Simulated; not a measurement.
Structures of Sn₂Sb₃: which is lowest?

Plane-wave DFT with scalar-relativistic PAW potentials, cutoff 420 eV, Γ-centred meshes chosen by cell and gap, Gaussian smearing with energies taken to zero width. Every cell was relaxed (cell and atoms) in a run of its own, within the symmetry of its start. Functional: PBE.

Relaxed structures (starts from databases or built by putting these elements on another compound's sites):
A. R-3c, 10 atoms in the computed cell, a = 7.378 Å, c = 22.262 Å; sites (symmetry × multiplicity) Sn 3. × 12, Sb .2 × 18; start: built
B. Pn-3m, 10 atoms in the computed cell, a = 7.122 Å; sites (symmetry × multiplicity) Sn .-3m × 4, Sb -42.m × 6; start: built

Problem. Rank them by energy. Could pressure change the order?

Solution.
| structure | group | E − E(lowest) (meV/atom) | V (Å³/atom) | gap on mesh (eV) |
| --- | --- | --- | --- | --- |
| A | R-3c | 0.0 | 34.98 | 0.00 |
| B | Pn-3m | 62 | 36.13 | 0.00 |

A is lowest, 62 meV/atom under B. The lowest is also the densest of these, so pressure wouldn't bring one of the others in at first order. Other structures may lie lower than all of these, and vibrations aren't counted.

Spin-orbit coupling is left out, which matters for the bands of heavy elements.

Of two timed runs behind this (PBE cell relaxation; inputs of 10 atoms), the shorter took 3.5 min of wall time and the longer 3.9 min, on one thread of Arm Neoverse N1 or Intel Xeon 6975P-C (Granite Rapids). The hosts were shared, so the times are rough. The program was a development build.
